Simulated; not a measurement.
# NiCl2, rutile type: two electronic states of one cell

Aim: solve NiCl2, rutile type (a borrowed structure type, volume estimated) from each of its saved states, at one geometry and mesh, and see which is lowest and how they differ.

All numbers below are computed with an electronic-structure code (DFT, PBE, with U_eff = 2.14 eV on Ni d, plane waves, PAW).

**1. Geometry**

Symmetry: P4_2/mnm, No. 136, tetragonal system. The conventional cell has a = 5.549 Å, b = 5.549 Å, c = 3.648 Å, α = 90.00°, β = 90.00°, γ = 90.00°. Around Ni (site symmetry mmm) lie 6 Cl at 2.39 Å. Around Cl (site symmetry m2m) lie 3 Ni at 2.39 Å.

Coordinates:

```cif
data_structure
_symmetry_space_group_name_H-M 'P 1'
_symmetry_Int_Tables_number 1
_cell_length_a 5.5491
_cell_length_b 5.5491
_cell_length_c 3.6477
_cell_angle_alpha 90.000
_cell_angle_beta 90.000
_cell_angle_gamma 90.000
_cell_volume 112.32
loop_
_atom_site_label
_atom_site_type_symbol
_atom_site_fract_x
_atom_site_fract_y
_atom_site_fract_z
_atom_site_occupancy
Ni1 Ni 0.00000 0.00000 0.00000 1
Ni2 Ni 0.50000 0.50000 0.50000 1
Cl1 Cl 0.30400 0.30400 0.00000 1
Cl2 Cl 0.69600 0.69600 0.00000 1
Cl3 Cl 0.80400 0.19600 0.50000 1
Cl4 Cl 0.19600 0.80400 0.50000 1
```

The states: A, Ni1 up, Ni2 up (collinear spin); B, Ni1 down, Ni2 up (collinear spin). Each run reads its own saved solution as saved_state.

**2. State A: the run**

Contents of input.yaml:

```yaml
crystal:
  lattice:
    - [5.54907928, 0.0, 0.0]
    - [0.0, 5.54907928, 0.0]
    - [0.0, 0.0, 3.64769657]
  atoms:
    - { symbol: Ni, position: [0.0, 0.0, 0.0], spin: 2.0 }
    - { symbol: Ni, position: [0.5, 0.5, 0.5], spin: 2.0 }
    - { symbol: Cl, position: [0.304, 0.304, 0.0] }
    - { symbol: Cl, position: [0.696, 0.696, 0.0] }
    - { symbol: Cl, position: [0.804, 0.196, 0.5] }
    - { symbol: Cl, position: [0.196, 0.804, 0.5] }
kpoints:
  mp_grid: { grid: [4, 4, 7], shift: [0, 0, 0] }
magnetization:
  spin_polarized: true
scf:
  occupations: { method: fermi_dirac, width: 0.0804 }
  lower_state_search: "off"
  max_iter: 200
hamiltonian:
  pseudopotentials: { kind: paw }
  xc: pbe
  hubbard:
    projectors: all-electron-ortho-atomic
    sites: [{ species: Ni, l: d, u_eff: 2.14 }]
basis:
  ecutwfc: 420
  fft_grid_basis: typed
output:
  forces: true
  stress: true
  eigenvalues: true
  bader: true
  populations: true
  elf: true
  write_potential: true
  volumetric_format: npy
  dos:
    e_range: [-12, 8]
    de: 0.05
    projected: { site_lists: { Cl: [Cl], Ni: [Ni] } }
checkpoint:
  read: saved_state
```

**4. Run from state B**

Edit input.yaml of step 2 so:

```diff
@@ -12,4 +12,19 @@
     - { symbol: Cl, position: [0.196, 0.804, 0.5] }
+  symmetry: { detect: false, time_reversal: true }
 kpoints:
   mp_grid: { grid: [4, 4, 7], shift: [0, 0, 0] }
+  band_path:
+    path:
+      - [0.0, 0.0, 0.0]
+      - [0.0, 0.5, 0.0]
+      - [0.5, 0.5, 0.0]
+      - [0.0, 0.0, 0.0]
+      - [0.0, 0.0, 0.5]
+      - [0.0, 0.5, 0.5]
+      - [0.5, 0.5, 0.5]
+      - [0.0, 0.0, 0.5]
+      - [0.0, 0.5, 0.0]
+      - [0.0, 0.5, 0.5]
+      - [0.5, 0.5, 0.0]
+    npoints: 6
 magnetization:
```

(Steps that only read results are left out.)

Before running it: what results should come out? Wanted: for each run, free energy; largest site moment; size of the net moment; gap; pressure; largest force.

**Answer**, as computed:

```
state  free energy (meV/atom)  largest site moment (μB)  size of the net moment (μB/cell)  gap (eV)  pressure (GPa)  largest force (eV/Å)  SCF cycles
    A                    35.0                      1.58                              4.00      0.80             3.5                  0.03          12
    B                     0.0                      1.49                              0.00      1.38             2.6                  0.02          14
```

**Reading.** State B wins by 35.0 meV per atom over A. Gaps that take in a band path and gaps read on the mesh alone aren't sampled alike. At the same volume their pressures differ by 0.9 GPa. Every run converged, so convergence alone does not show that a state is the lowest.

Limits of this run: gaps of Fe, Co and Ni magnets can come out low on these datasets.

Run times: of two timed runs behind this (inputs of 6 atoms), the shorter took 41 s of wall time and the longer 90 s, on one thread (processor not recorded). The program was a development build.
